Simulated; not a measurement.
# Hg3P2 (R-3m) at 3 levels of theory

One geometry, relaxed with PBE; plane waves with PAW potentials, scalar-relativistic unless the row names spin-orbit coupling. No spin polarisation but for the spin–orbit row. Gaps are the least over mesh and band path; pressure is positive in compression.

```
Hg P
1.0
     3.61873    2.08927    3.59922
    -3.61873    2.08927    3.59922
     0.00000   -4.17855    3.59922
Hg P
3 2
Direct
  0.50000 0.00000 0.00000
  0.00000 0.50000 0.00000
  0.00000 0.00000 0.50000
  0.28435 0.28435 0.28435
  0.71565 0.71565 0.71565
```

| level | cutoff (eV) | k mesh | gap (eV) | pressure (GPa) |
| --- | --- | --- | --- | --- |
| PBE | 420 | 6×6×6 | 1.80 | 0.0 |
| PBE with spin-orbit coupling | 420 | 6×6×6 | 1.66 | -0.5 |
| LDA | 420 | 6×6×6 | 1.62 | -3.5 |

Spin-orbit coupling matters for the bands of heavy elements and enters only rows that name it. The cell holds layers, chains or molecules and no dispersion correction was added, so their binding is poorly described.

The cell was found from a structure generator's guess, not taken from experiment.

Wall times with 5 atoms in the input, where recorded: PBE cell relaxation, 70 s; LDA single point, 98 s; PBE single point, 1.7 min; PBE single point with spin-orbit coupling, 4.8 min. They ran on one thread of Arm Neoverse V1. Each time covers all that its run computed. The hosts were shared with other jobs. The program was a development build.
